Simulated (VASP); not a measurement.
Crystal: InGaO.

```xyz
3
Lattice="4.1504 0.0000 0.0000 -2.0752 3.5943 0.0000 0.0000 0.0000 3.7763" Properties=species:S:1:pos:R:3 pbc="T T T"
In    2.0752    1.1981    1.8882
Ga    0.0000    0.0000    1.8882
O     0.0000    2.3962    0.0000
```

The cell was built by a generator and needn't be a form met in nature.

```yaml
Program: VASP 6.6.1
Task: relaxation of cell and atoms
Functional: PBE
Potentials_or_basis: VASP PAW PBE potentials, release 64 (In_d, Ga_d, O)
Cutoff: 520 eV
k_mesh: 4 × 4 × 4
Occupations: gaussian, width 0.15 eV
Spin: no spin polarisation
```

At the start: pressure 8.6 GPa; volume 18.78 Å³/atom.

Problem. How do energy, volume and symmetry change on relaxing?

Solution. Over 7 steps the energy falls by 226.4 meV/atom and the volume is 18.56 Å³/atom (-1.2 %); space group P-6m2 (No. 187, to 0.05 Å).

The path:
| step | energy change (eV) | largest force (eV/Å) | pressure (GPa) | volume (Å³) |
| --- | --- | --- | --- | --- |
| 1 | 0.0000 | 0.0000 | 8.64 | 56.33 |
| 2 | -0.5012 | 0.0000 | -4.65 | 64.56 |
| 3 | -0.5092 | 0.0000 | -3.10 | 63.30 |
| 4 | -0.6105 | 0.0000 | -2.15 | 60.34 |
| 5 | -0.6673 | 0.0000 | -0.77 | 57.65 |
| 6 | -0.6360 | 0.0000 | 2.88 | 52.32 |
| 7 | -0.6791 | 0.0000 | -0.29 | 55.67 |

Final structure:
```xyz
3
Lattice="4.4743 0.0000 0.0000 -2.2371 3.8748 0.0000 0.0000 0.0000 3.2110" Properties=species:S:1:pos:R:3 pbc="T T T"
In    2.2371    1.2916    1.6055
Ga    0.0000    0.0000    1.6055
O     0.0000    2.5832    0.0000
```

Caveat: the k mesh is coarse (spacing up to 0.44 Å⁻¹), so the values aren't converged.

Run time: the PBE cell relaxation behind this (3 atoms in its input) needed 39 s (wall time) on 2 MPI ranks of Intel Xeon Platinum 8488C (Sapphire Rapids). Launch command: `mpirun -np 2 vasp_std > vasp.out`. The host was shared with other jobs.
